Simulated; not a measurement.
Calculated electric field gradients for Sc2Cu2Ge4O13

The cell is a Materials Project structure (computed, not necessarily an observed phase), its atoms then relaxed with PBE in this cell.

```
Sc Cu Ge O
1.0
     4.98142    0.00000    0.00000
     0.00000    8.87220    0.00000
    -1.31404    0.00000   12.36997
Sc Cu Ge O
4 4 8 26
Direct
  0.95403 0.06212 0.62691
  0.04597 0.56212 0.37309
  0.04597 0.93788 0.37309
  0.95403 0.43788 0.62691
  0.95291 0.99785 0.87687
  0.04709 0.49785 0.12313
  0.04709 0.00215 0.12313
  0.95291 0.50215 0.87687
  0.60214 0.75000 0.51503
  0.39786 0.25000 0.48497
  0.38881 0.75000 0.99295
  0.61119 0.25000 0.00705
  0.32293 0.75000 0.75112
  0.67707 0.25000 0.24888
  0.49017 0.75000 0.23338
  0.50983 0.25000 0.76662
  0.80422 0.41708 0.00431
  0.19578 0.91708 0.99569
  0.19578 0.58292 0.99569
  0.80422 0.08292 0.00431
  0.28962 0.75000 0.43294
  0.71038 0.25000 0.56706
  0.87720 0.41569 0.25275
  0.12280 0.91569 0.74725
  0.12280 0.58431 0.74725
  0.87720 0.08431 0.25275
  0.20652 0.41717 0.49454
  0.79348 0.91717 0.50546
  0.79348 0.58283 0.50546
  0.20652 0.08283 0.49454
  0.55173 0.75000 0.87271
  0.44827 0.25000 0.12729
  0.21125 0.25000 0.67604
  0.78875 0.75000 0.32396
  0.45223 0.25000 0.34664
  0.54777 0.75000 0.65336
  0.36623 0.25000 0.89320
  0.63377 0.75000 0.10680
  0.71479 0.08723 0.75805
  0.28521 0.58723 0.24195
  0.28521 0.91277 0.24195
  0.71479 0.41277 0.75805
```

Atom numbers follow the list; atoms alike are taken as one site, whose name carries the number of the first.

Level of theory: DFT, PBE, plane waves and PAW, scalar-relativistic, collinear spin, 420 eV cutoff, Γ-centred 5×3×2 k-points, Fermi–Dirac smearing 0.02 eV. Start moments as typed (μB): 0 0 0 0 -1 1 1 -1 0 0 0 0 0 0 0 0 0 0 0 0 0 0 0 0 0 0 0 0 0 0 0 0 0 0 0 0 0 0 0 0 0 0 by atom.

V_zz is the principal component of the electric field gradient with the largest magnitude, η = (V_xx − V_yy)/V_zz and C_Q = eQV_zz/h.

Sc-45: I = 7/2, Q = -220.0 mb; 65Cu: I = 3/2, Q = -204.0 mb; Ge-73: I = 9/2, Q = -196.0 mb; ¹⁷O: I = 5/2, Q = -25.58 mb. Quadrupole moments are those of Pyykkö's year-2017 table.

```
site  atoms (order as listed)                                           first shell  V_xx, V_yy, V_zz (10²¹ V/m²)     η  C_Q (MHz)
  Sc               1, 2, 3, 4                                    6 O at 2.08–2.18 Å            0.060, 2.75, -2.80  0.96       14.9
  Cu               5, 6, 7, 8           4 O at 1.95–2.03 Å; also 2 O at 2.97–3.03 Å            4.51, 6.50, -11.02  0.18       54.3
 Ge9                    9, 10                     4 O at 1.77 Å; also 1 O at 2.64 Å            -2.70, -2.74, 5.43  0.01      -25.7
Ge11                   11, 12                                    4 O at 1.77–1.78 Å           -0.074, -2.65, 2.72  0.95      -12.9
Ge13                   13, 14                                    4 O at 1.74–1.80 Å            -0.28, -2.24, 2.52  0.78      -12.0
Ge15                   15, 16                4 O at 1.77–1.80 Å; also 1 O at 2.77 Å            -1.01, -3.43, 4.44  0.54      -21.0
 O17           17, 18, 19, 20                   1 Ge at 1.77 Å, 2 Cu at 1.95–1.97 Å            3.61, 7.51, -11.12  0.35       6.88
 O21                   21, 22   1 Ge at 1.77 Å, 2 Sc at 2.15 Å; also 1 Ge at 2.77 Å            -3.29, -6.33, 9.62  0.32      -5.95
 O23           23, 24, 25, 26        1 Ge at 1.77 Å, 1 Cu at 2.03 Å, 1 Sc at 2.09 Å            -0.56, -8.93, 9.49  0.88      -5.87
 O27           27, 28, 29, 30                   1 Ge at 1.77 Å, 2 Sc at 2.08–2.18 Å            -4.10, -4.87, 8.97  0.09      -5.55
 O31                   31, 32  2 Ge at 1.78–1.80 Å, angle 114°; also 2 Cu at 2.97 Å            1.36, 9.54, -10.90  0.75       6.74
 O33                   33, 34   1 Ge at 1.77 Å, 2 Sc at 2.15 Å; also 1 Ge at 2.64 Å            -3.02, -6.54, 9.57  0.37      -5.92
 O35                   35, 36                       2 Ge at 1.74–1.77 Å, angle 149°           -4.73, -8.84, 13.56  0.30      -8.39
 O37                   37, 38  2 Ge at 1.77–1.80 Å, angle 113°; also 2 Cu at 3.03 Å            1.19, 9.39, -10.59  0.77       6.55
 O39           39, 40, 41, 42        1 Ge at 1.78 Å, 1 Cu at 1.96 Å, 1 Sc at 2.13 Å            -1.08, -8.14, 9.22  0.77      -5.70
```

At O21, O27 and O33 V_zz points along its shortest bond, to Ge (within 4°) in each case. At O17 V_zz stands upright on the plane through its three neighbours (within 6°). At O31 V_zz stands upright on the plane of its two bonds (within 1°).

The largest force is 0.3 eV/Å, so the atoms aren't at the calculated equilibrium and relaxing them would move these values. The magnetic order is the one that the run reached from its start moments, not necessarily the measured one. Where η is near 1 the sign of V_zz means little.

The run behind this (42 atoms in its input) needed 1.9 min of wall time on 4 threads of Intel Xeon 6975P-C (Granite Rapids), with a peak memory of 4.1 GiB. The command was `dft run input.yaml --threads 4 --pin off --max-ram 8192MiB --backend cpu --events-out ev --progress --plain --runs-dir out`. The host was shared, and the program was a development build.
